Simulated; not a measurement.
**What a trial cell of Li2SnF6 relaxes into**

All numbers below come from DFT PBEsol, scalar-relativistic, plane waves, PAW. Cutoff 420 eV, Γ-centred k mesh, Gaussian smearing, no spin polarisation in the final step.

Li2SnF6 was placed on the sites of a reported K2ReF6 cell (P-3m1, No. 164), with Sn in place of Re, Li in place of K, at a guessed volume.

```
CELL_PARAMETERS angstrom
5.15548 0.00000 0.00000
-2.57774 4.46478 0.00000
0.00000 0.00000 4.04353
ATOMIC_POSITIONS crystal
Li 0.33333 0.66667 0.30070
Li 0.66667 0.33333 0.69930
Sn 0.00000 0.00000 0.00000
F 0.16170 0.83830 0.77240
F 0.16170 0.32340 0.77240
F 0.67660 0.83830 0.77240
F 0.83830 0.16170 0.22760
F 0.32340 0.16170 0.22760
F 0.83830 0.67660 0.22760
```

Cell and atoms relax at zero pressure; the relaxation can't lower the symmetry of the start. After a coarse first stage the cell is made exact in the group found at 0.06 Å.

Energies over the elements count from the elements' standard structures at the same level (F₂ as a molecule), with no empirical corrections.

(1) Describe the relaxed structure.

(2) What are its volume, energy, density and gap?

Answers

(1) It keeps P-3m1 (No. 164), but not the shape of the type it started on. Conventional cell: a = 5.913 Å, c = 5.704 Å. Li has 3 F at 1.80 Å; around Sn lie 6 F at 1.98 Å; F has 1 Li at 1.80 Å and 1 Sn at 1.98 Å.

```xyz
9
Lattice="5.9126 0.0000 0.0000 -2.9563 5.1205 0.0000 0.0000 0.0000 5.7039" Properties=species:S:1:pos:R:3 pbc="T T T"
Li    0.0000    3.4136    4.4455
Li    2.9563    1.7068    1.2584
Sn    0.0000    0.0000    0.0000
F    -1.5516    4.3095    4.5723
F     0.0000    1.6220    4.5723
F     1.5516    4.3095    4.5723
F     4.5079    0.8110    1.1315
F     1.4047    0.8110    1.1315
F     2.9563    3.4985    1.1315
```

(2) The volume per atom is 19.2 Å³. The density is 2.4 g/cm³, the energy over the elements is -2.680 eV/atom and the gap on the 6×6×4 mesh is 5.72 eV.

The final run used a 6×6×4 mesh on its 9-atom cell and 0.02 eV smearing. Weakly bound directions are ill-defined at this level, which has no dispersion term. A structure relaxed within its symmetry needn't be a true minimum. The steps took of the order of 8 core-minutes in all.